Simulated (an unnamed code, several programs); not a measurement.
Al2GaP3 as one 6-atom ordering (I-4m2) on the zincblende lattice, relaxed with r2SCAN in the unnamed code (plane waves, PAW): the symmetry is I-4m2 (No. 119, tetragonal); a = 3.869 Å, c = 16.402 Å in the conventional setting, 20.46 Å³ an atom. Around Al lie 4 P at 2.37 Å; around P lie 4 Al at 2.37 Å; around P lie 2 Al at 2.37 Å and 2 Ga at 2.37 Å; around Ga lie 4 P at 2.37 Å. The cell was then scaled with its shape and fractional coordinates held, which makes it stiffer than a relaxed compression. The calculation is spin-unpolarised, and the structure need not be a phase that has been made.

```
V (Å³/atom)  E (meV/atom)
     19.235         22.92
     19.849          5.43
     20.463          0.00
     21.691         18.61
```

(1) Pass a cubic E = c₀ + c₁u + c₂u² + c₃u³, with u = V − 20.309 Å³, through these points.

(2) Where is the minimum, and what bulk modulus follows?

(3) Predict the energy and the pressure at the withheld volume, 21.077 Å³.

## Answers

(1) c₀ = 0.32, c₁ = -4.261, c₂ = 14.328, c₃ = -1.2078 (meV and Å³).

(2) dE/du = 0 at u = +0.152, so V₀ = 20.46 Å³. B = V₀ d²E/dV² = 20.46 × (2c₂ + 6c₃u) = 20.46 × 27.558 = 564 meV/Å³, and 1 meV/Å³ is 0.16022 GPa: 90 GPa. A third-order Birch-Murnaghan fit to all five points gives 20.46 Å³ and 90 GPa.

(3) With u = +0.768: E ≈ 4.95 meV and P = −dE/dV ≈ -2.50 GPa. The run gives 4.89 meV and, from its stress, -2.49 GPa.

Run times: 5 of the runs behind this (r2SCAN single point; inputs of 6 atoms) took 19 to 20 s of wall time each (median 20 s), on 2 threads of Arm Neoverse V2. Launch command: `dft run input.yaml --threads 2 --pin off --max-ram 3686MiB --backend cpu --events-out ev --progress --plain --runs-dir out`. The hosts were shared, and the unnamed code was a development build.
